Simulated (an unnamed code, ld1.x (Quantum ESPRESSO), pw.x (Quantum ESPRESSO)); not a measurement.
osmium (Os): does the TM potential hold in the solid?

ld1.x (Quantum ESPRESSO) 7.5 input, shortened:

```
&input
   title='Os', zed=76., rel=1, dft='PBE', iswitch=3,
   config='[Xe] 4f14 5d6 6s2 6p0'
 /
 &inputp
   pseudotype=2, tm=.true., lloc=0,
   nlcc=.false.
 /
3
6P  2  1   0.00   0.00  3.64  3.64  0.0
5D  3  2   6.00   0.00  2.20  2.20  0.0
6S  1  0   2.00   0.00  2.14  2.14  0.0
 &test
   configts(1)='5d6 6s2 6p0'
 /
```

Crystal test: fcc Os in pw.x 7.5, no spin, 15³ k-points, Fermi–Dirac smearing 0.01 Ry, cutoffs 50/200 Ry. The lattice is a test structure that the element need not adopt, and mesh and smearing are coarse.

pw.x input:

```
&control
  calculation='scf', prefix='x', pseudo_dir='./', outdir='./tmp', tstress=.true., disk_io='none'
/
&system
  ibrav=0, nat=1, ntyp=1, ecutwfc=50, ecutrho=200, nbnd=11,
  occupations='smearing', smearing='fd', degauss=0.01
/
&electrons
  conv_thr=1e-09, mixing_beta=0.4, electron_maxstep=70
/
ATOMIC_SPECIES
Os 1.0 Os.UPF
CELL_PARAMETERS angstrom
  0.00000000 1.92753083 1.92753083
  1.92753083 0.00000000 1.92753083
  1.92753083 1.92753083 0.00000000
ATOMIC_POSITIONS crystal
Os 0.0000 0.0000 0.0000
K_POINTS automatic
15 15 15 0 0 0
```

```bash
pw.x < Os.scf.in > Os.scf.out
```

**Question.** How does the run end?

**Answer.** It converges; the pressure is 17.37 GPa against 0.41 GPa from all-electron LAPW. The largest radius (3.64 bohr) exceeds half the bond length (2.58 bohr), so the spheres overlap, which is one possible source of error among others. This is a poor potential for the solid. The log shows:

```
     number of electrons       =         8.00
     number of Kohn-Sham states=           11
     kinetic-energy cutoff     =      50.0000  Ry
     charge density cutoff     =     200.0000  Ry
     scf convergence threshold =      1.0E-09
     Exchange-correlation= PBE
     number of k points=   120  Fermi-Dirac smearing, width (Ry)=  0.0100
     iteration #  1     ecut=    50.00 Ry     beta= 0.40
     total energy              =     -30.53512939 Ry
     estimated scf accuracy    <       0.02241403 Ry
     iteration #  2     ecut=    50.00 Ry     beta= 0.40
     total energy              =     -30.53518849 Ry
     estimated scf accuracy    <       0.00297509 Ry
     iteration #  3     ecut=    50.00 Ry     beta= 0.40
     total energy              =     -30.53567889 Ry
     estimated scf accuracy    <       0.00004604 Ry
     iteration #  4     ecut=    50.00 Ry     beta= 0.40
     total energy              =     -30.53568426 Ry
     estimated scf accuracy    <       0.00000228 Ry
     iteration #  5     ecut=    50.00 Ry     beta= 0.40
     total energy              =     -30.53568469 Ry
     estimated scf accuracy    <       0.00000058 Ry
     iteration #  6     ecut=    50.00 Ry     beta= 0.40
     total energy              =     -30.53568476 Ry
     estimated scf accuracy    <          1.2E-09 Ry
     iteration #  7     ecut=    50.00 Ry     beta= 0.40
     the Fermi energy is    18.7647 ev
!    total energy              =     -30.53568477 Ry
     estimated scf accuracy    <          4.2E-10 Ry
     smearing contrib. (-TS)   =      -0.00329491 Ry
     The total energy is F=E-TS. E is the sum of the following terms:
     one-electron contribution =      15.13616901 Ry
     hartree contribution      =       0.98315968 Ry
     xc contribution           =      -6.37296207 Ry
     ewald contribution        =     -40.27875648 Ry
     convergence has been achieved in   7 iterations
          total   stress  (Ry/bohr**3)                   (kbar)     P=      173.68
     Message from routine punch:
     Nothing written, as per user request (disk_io='none')
```

Timing: one of the runs behind this needed 2.5 s of wall time on one thread of Intel Xeon Platinum 8488C. The host was shared with other jobs, which can slow a run.
